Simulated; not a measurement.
Single point with PBE, no spin polarisation. Cutoff 420 eV, PAW datasets, 9×9×9 Γ-centred k mesh, gaussian filling (width 0.0409 eV).

Computed maps in the lattice plane spanned by b (left to right, 3.90 Å, 12 points from zero) and c (bottom to top, 3.90 Å, 12 points from zero), 90° apart, at height 0.500 along a. The fields are smooth PAW ones with compensation charges, not the true ones near nuclei.

Valence density. Digits on a logarithmic scale: 0 up to 0.03 e/Å³, each further digit a factor of 1.6, 9 from 1.3 e/Å³ up:
```
444699999644
445579997554
665567776556
997678987679
999789998799
999799999799
999789998799
997678987679
665567776556
445579997554
444699999644
444699999644
```

ELF. Ten even steps from '0' (0.03) to '9' (0.90):
```
222137873122
223213431232
112222222221
531268886213
873287578237
984285058248
873287578237
531268886213
112222222221
223213431232
222137873122
222158985122
```

Q: The cell is Mn3AgN. Which atoms lie within 0.2 Å of this plane, and where (fractions of b and c)?

A: Mn at (0.00, 0.50), Mn at (0.50, 0.00), N at (0.50, 0.50). The whole cell:
```xyz
5
Lattice="3.9007 0.0000 0.0000 0.0000 3.9007 0.0000 0.0000 0.0000 3.9007" Properties=species:S:1:pos:R:3 pbc="T T T"
Ag    0.0000    0.0000    0.0000
Mn    0.0000    1.9503    1.9503
Mn    1.9503    0.0000    1.9503
Mn    1.9503    1.9503    0.0000
N     1.9503    1.9503    1.9503
```

Origin: a known structure type with other elements, at an estimated volume, so it need not be a known compound. Caveats: no spin polarisation, so a magnetic state may lie lower.

The run behind this (5 atoms in its input) took 46 s of wall time on one thread (processor not recorded). The program was a development build.
